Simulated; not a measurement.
**Notes on CdCu2GeS4**

```
Cd Cu Ge S
1.0
     7.57916    0.00000    0.00000
     0.00000    6.45569    0.00000
     0.00000    0.00000    6.22511
Cd Cu Ge S
2 4 2 8
Direct
  0.00000 0.34757 0.87283
  0.50000 0.65243 0.37283
  0.24779 0.17667 0.36705
  0.25221 0.82333 0.86705
  0.75221 0.17667 0.36705
  0.74779 0.82333 0.86705
  0.00000 0.68042 0.37420
  0.50000 0.31958 0.87420
  0.00000 0.36420 0.46800
  0.50000 0.63580 0.96800
  0.00000 0.70450 0.03370
  0.50000 0.29550 0.53370
  0.27593 0.16155 0.99830
  0.22407 0.83845 0.49830
  0.72407 0.16155 0.99830
  0.77593 0.83845 0.49830
```

The numbers come from plane-wave PAW DFT: PBEsol, no spin polarisation, 420 eV, 4×4×4 Γ-centred k points, gaussian occupations (width 0.1019 eV). Nothing was relaxed.

Which orbitals make up the band edges?

Within 0.7 eV of the edges, the states project mainly on Cu d (54 %) and S p (41 %) below the gap and on Cd s (28 %), S s (21 %) and S p (19 %) above it.

Is there a gap, and of what kind?

The gap is 0.83 eV, direct at the points sampled.

Where is the largest force?

The largest is on S9 (and as large on other atoms): 2.20 eV/Å, components (0.00, -2.17, 0.36). It makes 174° with the line to a nearest neighbour, Ge7 at 2.12 Å, pointing away from it.

Is the cell too large or too small?

The pressure is 3.8 GPa (compression positive), so with the atoms held at these fractions the cell would first expand; the forces are large, so a full relaxation may end otherwise.

What is the formation energy?

-0.38 eV an atom against the elements' usual phases (free molecules for gases, crystals otherwise, with no correction for O₂ or N₂), so it is bound against them; other compounds may still compete. Relaxing would lower it.

Origin: a known structure type with other elements, at an estimated volume, so it need not be a known compound. Caveats: atoms or cell far from equilibrium.

Time and hardware: the run behind this (16 atoms in its input) took 3.3 min (wall time) on one thread (processor not recorded). The program was a development build.
